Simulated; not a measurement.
Level: PBE0, no spin polarisation; 420 eV; 3×3×3 Γ-centred mesh; fermi-dirac occupations (width 0.1 eV); the program, fixed geometry.

Computed maps in the lattice plane spanned by a (left to right, 5.17 Å, 16 points from zero) and b (bottom to top, 5.17 Å, 16 points from zero), 120° apart, at height 0.000 along c. The fields are smooth PAW ones with compensation charges, not the true ones near nuclei.

Valence density. Digits on a logarithmic scale: 0 up to 0.03 e/Å³, each further digit a factor of 1.6, 9 from 1.3 e/Å³ up:
```
4589999531134554
4579985311467875
4467652114799985
3344310036999974
2111000158999963
1111000259999742
2332101358987543
5555311356776544
8986411245677656
9997411346787679
9996322457887789
9974334567776799
9854467776655799
7545799875444678
4458999964323455
4479999852123444
```

ELF. Ten even steps from '0' (0.01) to '9' (0.88):
```
0289789610002221
0289997200378862
0279972005999873
0035410049975872
0000000179836961
0000000279879730
0122100268897210
4677400145531111
8999500012122225
8899300012353158
3797000112552397
5982013212321796
8820267731212798
6203799952113677
1027867851001232
0168538840000000
```

The cell is RhO₃. Which atoms lie within 0.2 Å of this plane, and where (fractions of a and b)?

O at (0.29, 0.00), O at (0.00, 0.29), O at (0.71, 0.71). The whole cell:
```
Rh O
1.0
     2.39616   -4.57565    0.00000
     0.00000    2.91523   -4.26375
     3.17070    4.57565    0.00000
Rh O
2 6
Direct
  0.10500 0.89500 0.31500
  0.60500 0.39500 0.81500
  0.29200 0.00000 0.00000
  0.00000 0.29200 0.00000
  0.70800 0.70800 0.00000
  0.20800 0.50000 0.50000
  0.79200 0.79200 0.50000
  0.50000 0.20800 0.50000
```

Origin: a known structure type with other elements, at an estimated volume, so it need not be a known compound. Caveats: many states at the Fermi level without spin polarisation, so a magnetic state may lie lower; hybrid functional on a coarse k mesh; atoms or cell far from equilibrium.

Time and hardware: the run behind this (8 atoms in its input) took 67 s on 2 threads (processor not recorded). The program was a development build.
